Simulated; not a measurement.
Here is a calculation.

input.yaml

```yaml
crystal:
  lattice:
    - [2.83632511, 0.0, 0.0]
    - [-1.41816255, 2.4563296, 0.0]
    - [0.0, 0.0, 2.76811278]
  atoms:
    - { symbol: Cu, position: [0.0, 0.0, 0.0] }
    - { symbol: O, position: [0.6666666667, 0.3333333333, 0.5] }
kpoints:
  mp_grid: { grid: [11, 11, 10] }
scf:
  occupations: { method: fermi_dirac, width: 0.05 }
hamiltonian:
  xc: pbe
  pseudopotentials: { kind: all_electron, datasets: crystal }
output:
  forces: true
  stress: true
  eigenvalues: true
  dos: { projected: false, de: 0.1, e_range: [-20, 8] }
  elf: true
  volumetric_format: npy
```

Potentials or basis: all-electron PAW datasets made for the crystal.

Launch:

```console
$ dft run input.yaml --threads 1 --pin off --max-ram 3072MiB --backend cpu --events-out ev --progress --plain --runs-dir out
```

**Question.** What does it give for the pressure?

**Answer.** -0.5 GPa.

**Question.** Predict the band gap on the k mesh.

**Answer.** None (metal or under the smearing width).

States per cell in windows of 1 eV (zero at the Fermi level; states under -8 eV left out):
| from (eV) | total |
| --- | --- |
| -8.0 | 0.05 |
| -7.0 | 0.76 |
| -6.0 | 1.53 |
| -5.0 | 1.70 |
| -4.0 | 1.95 |
| -3.0 | 2.06 |
| -2.0 | 4.39 |
| -1.0 | 2.43 |
| 0.0 | 1.13 |
| 1.0 | 0.01 |
| 2.0 | 0.05 |
| 3.0 | 0.10 |
| 4.0 | 0.18 |
| 5.0 | 0.52 |
| 6.0 | 0.94 |
| 7.0 | 0.18 |

Caveat: the program warned that the printed levels may be off, so bands, gaps and densities of states are rough; an odd number of electrons without spin polarisation forces a metal; a magnetic or distorted state may lie lower; the run has no spin polarisation; semilocal functionals often make such compounds metallic where correlation or magnetic order opens a gap, which also shifts bond lengths. With open d or f shells a metallic result of PBE can be an artefact of self-interaction; +U or a hybrid may open a gap.

Cost: the run behind this (2 atoms in its input) took 30 s of wall time on one thread of AMD EPYC (Zen 3), with a peak memory of 0.59 GiB. The host was shared with other jobs. The program was a development build.
